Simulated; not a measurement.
This SnO2 structure is the end of a relaxation. The cell was reached from a generator's guess, though it ends in a space group that the part of the Crystallography Open Database at hand lists for this formula.

These are results of DFT PBE, scalar-relativistic, plane waves, PAW, not measurements. Cutoff 420 eV, Γ-centred mesh, Gaussian smearing, no spin polarisation.

```
Sn O
1.0
     4.82734    0.00000    0.00000
     0.00000    4.82734    0.00000
     0.00000    0.00000    3.23804
Sn O
2 4
Cartesian
  2.4137 2.4137 1.6190
  0.0000 0.0000 0.0000
  0.9340 0.9340 1.6190
  1.4797 3.3476 0.0000
  3.8934 3.8934 1.6190
  3.3476 1.4797 0.0000
```

Formation energies are uncorrected and refer to the elements' standard structures at the same level (O₂ as a molecule). The references include grey tin.

Problem. Find its symmetry and describe it.

Solution. P4_2/mnm (No. 136), the rutile type. Conventional cell: a = 4.827 Å, c = 3.238 Å. Sn is surrounded by 6 O at 2.09 Å; O has 3 Sn at 2.09 Å.

Problem. How far does it lie from the elements in energy?

Solution. −1.612 eV/atom. A negative formation energy is needed for stability but isn't enough: competing phases decide.

Problem. Is it a metal?

Solution. No, the gap on the 6×6×8 mesh is 0.68 eV.

The last run used a 6×6×8 mesh (in the run's order of axes) for its 6-atom cell and Gaussian smearing of 0.02 eV. Kohn–Sham gaps at this level usually fall short of measured ones. A later test with randomly moved atoms came back to the same energy, though modes that don't fit the test's cell weren't probed.

Of two of the runs behind this (PBE cell relaxation; inputs of 6 atoms), the shorter took 18 s of wall time and the longer 22 s, on one thread of Arm Neoverse V1. Launch command: `dft run input.yaml --threads 1 --pin off --max-ram 2560MiB --backend cpu --events-out ev --progress --plain --runs-dir out`. The hosts were shared, so the times are rough. The program was a development build.
